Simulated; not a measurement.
Theory: DFT PBE, scalar-relativistic, plane waves, PAW. Settings: cutoff 420 eV, Γ-centred meshes spaced at most about 0.3 Å⁻¹, and about 0.25 Å⁻¹ or finer for metals (2π included), Gaussian smearing. No spin polarisation in the final relaxations.

Temperature and zero-point effects are left out.

Two forms of SrSi₂Au were relaxed alike.

A.

```
Sr Si Au
1.0
     4.15068    0.00000    0.00000
     0.00000    4.15068    0.00000
     0.00000    0.00000   11.04419
Sr Si Au
2 4 2
Cartesian
  0.0000 2.0753 8.4474
  2.0753 0.0000 2.5967
  2.0753 2.0753 0.0000
  0.0000 0.0000 0.0000
  0.0000 2.0753 4.0560
  2.0753 0.0000 6.9882
  2.0753 2.0753 5.5221
  0.0000 0.0000 5.5221
```

B.

```
Sr Si Au
1.0
     4.50027    0.00000    0.00000
     0.00000    3.11329    3.62749
     0.00000   -3.11329    3.62749
Sr Si Au
1 2 1
Direct
  0.00000 0.99660 0.99660
  0.50000 0.87943 0.52139
  0.50000 0.52139 0.87943
  0.50000 0.38758 0.38758
```

Question: Which would you expect to be lower, and how large is the difference?

Answer: B is lower, by 165 meV/atom. A has space group P4/nmm (No. 129), 23.8 Å³/atom and no gap on its mesh; B has space group Amm2 (No. 38), 25.4 Å³/atom and no gap. Counting Si atoms around Au and Sr (those within 1.25 times the shortest such distance or 1.15 times the sum of covalent radii), A and B both have Sr 8, Au 4. B holds Si–Si pairs (shortest 2.23 Å); in A the shortest Si–Si distance is 2.93 Å. The lower one is the more open, so pressure narrows the difference. Both come from invented guesses. A third cell relaxed alike, in Pmmm, lies 117 meV/atom below the lower of the two.

These runs have no spin–orbit coupling, which can matter for Au. A magnetic state wasn't ruled out in cells without spin, among them Amm2. Cells relaxed within their symmetry can be saddle points.

Time and hardware: 3 of the runs behind this (PBE cell relaxation; inputs of 4 to 8 atoms) needed 2.5 to 6 min of wall time each, on one thread of Arm Neoverse V1. Launch command: `dft run input.yaml --threads 1 --pin off --max-ram 2560MiB --backend cpu --events-out ev --progress --plain --runs-dir out`. The hosts were shared with other jobs. The program was a development build.
